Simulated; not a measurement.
# Course of a relaxation: Cs2CaPtC6N6

The guess for Cs2CaPtC6N6 was made by a generator: cyanide-bridged rock-salt net of two metals, 2 guest cations a cell (Fm-3m, No. 225). Its size is a rough estimate.

```xyz
16
Lattice="0.0000 5.2970 5.2970 5.2970 0.0000 5.2970 5.2970 5.2970 0.0000" Properties=species:S:1:pos:R:3 pbc="T T T"
Cs    2.6485    2.6485    2.6485
Cs    7.9455    7.9455    7.9455
Ca    5.2970    5.2970    5.2970
Pt    0.0000    0.0000    0.0000
C     1.9170    5.2970    5.2970
C     5.2970    1.9170    5.2970
C     5.2970    5.2970    1.9170
C     8.6770    5.2970    5.2970
C     5.2970    8.6770    5.2970
C     5.2970    5.2970    8.6770
N     3.0870    5.2970    5.2970
N     5.2970    3.0870    5.2970
N     5.2970    5.2970    3.0870
N     7.5070    5.2970    5.2970
N     5.2970    7.5070    5.2970
N     5.2970    5.2970    7.5070
```

Computed with DFT PBE, scalar-relativistic, plane waves, PAW. Cutoff 420 eV, Gaussian smearing, Γ-centred meshes. Cell and atoms relax first on a coarse mesh and then on a converged one. In between, the cell is made exact in the group found at 0.06 Å. The steps can't lower the symmetry of their start. Collinear spin is switched on along the way, since trial moments persisted in a coarse test.

Steps on the 4×4×4 mesh (16 atoms, 11 steps). The free energy counts from the last step; the plane-wave basis is renewed at times, which shifts energy and pressure.

```
step  ΔF (meV/atom)  V (Å³/atom)  P (GPa)  largest force component (eV/Å)
   1          195.4        18.58    12.22                           0.735
   2           89.9        21.43     2.73                           1.506
   3           45.3        22.61     1.58                           1.605
   4          119.4        25.84    -1.56                           3.873
   5           29.7        23.70    -0.50                           0.197
   6           28.4        23.57    -0.04                           0.023
   7            3.0        23.57     1.22                           0.005
   8            1.2        24.18     0.40                           0.167
   9            1.4        24.41    -0.17                           0.166
  10            1.3        24.38     0.00                           0.002
  11            0.0        24.38     0.00                           0.004
```

The relaxed structure, after a last relaxation on the converged mesh:

```cif
data_structure
_symmetry_space_group_name_H-M 'P 1'
_symmetry_Int_Tables_number 1
_cell_length_a 8.2126
_cell_length_b 8.2126
_cell_length_c 8.2126
_cell_angle_alpha 60.000
_cell_angle_beta 60.000
_cell_angle_gamma 60.000
_cell_volume 391.68
loop_
_atom_site_label
_atom_site_type_symbol
_atom_site_fract_x
_atom_site_fract_y
_atom_site_fract_z
_atom_site_occupancy
Cs1 Cs 0.25000 0.25000 0.25000 1
Cs2 Cs 0.75000 0.75000 0.75000 1
Ca1 Ca 0.50000 0.50000 0.50000 1
Pt1 Pt 0.00000 0.00000 0.00000 1
C1 C 0.80973 0.19027 0.19027 1
C2 C 0.19027 0.80973 0.19027 1
C3 C 0.19027 0.19027 0.80973 1
C4 C 0.19027 0.80973 0.80973 1
C5 C 0.80973 0.19027 0.80973 1
C6 C 0.80973 0.80973 0.19027 1
N1 N 0.70864 0.29136 0.29136 1
N2 N 0.29136 0.70864 0.29136 1
N3 N 0.29136 0.29136 0.70864 1
N4 N 0.29136 0.70864 0.70864 1
N5 N 0.70864 0.29136 0.70864 1
N6 N 0.70864 0.70864 0.29136 1
```

The symmetry stays Fm-3m (No. 225). The volume per atom grows by 31.8 %, from 18.6 to 24.5 Å³. The shortest distance stays 1.17 Å (C–N). The energy falls by about 0.22 eV/atom (the start's value is from the coarse mesh). Cs is surrounded by 12 N at 4.13 Å and 12 C at 4.16 Å; around Ca lie 6 N at 2.42 Å; Pt is surrounded by 6 C at 2.21 Å; C is surrounded by 1 N at 1.17 Å, 1 Pt at 2.21 Å, 4 C at 3.13 Å, 1 Ca at 3.60 Å, 4 N at 4.04 Å and 4 Cs at 4.16 Å; around N lie 1 C at 1.17 Å, 1 Ca at 2.42 Å, 1 Pt at 3.38 Å, 4 N at 3.43 Å, 4 C at 4.04 Å and 4 Cs at 4.13 Å.

For Cs2CaPtC6N6, the volume per atom is 24.48 Å³. The density is 2.79 g/cm³. The energy over the elements is −0.055 eV/atom and the gap on the 6×6×6 mesh of the 16-atom cell is 0.79 eV. The net moment per atom is 0.12 μB and the moment by site is Pt 1.0 μB.

The zero of energy is the elements' standard structures at the same level (N₂ as a molecule); no fitted shifts are applied.

The last run used collinear spin and Gaussian smearing of 0.10 eV. Spin–orbit coupling, which can matter for Pt, is left out. Kohn–Sham gaps at this level usually fall short of measured ones. The reference form of C is held partly by dispersion forces, which this level lacks. Another magnetic order may lie lower. Symmetry constrained the relaxation, so the result can be a saddle point. In all, the 4 runs took 4.3 min on 1 thread of Intel(R) Xeon(R) 6975P-C (Granite Rapids), with other jobs on the host. Site moments count only spheres around the atoms; the net moment includes the space between them.
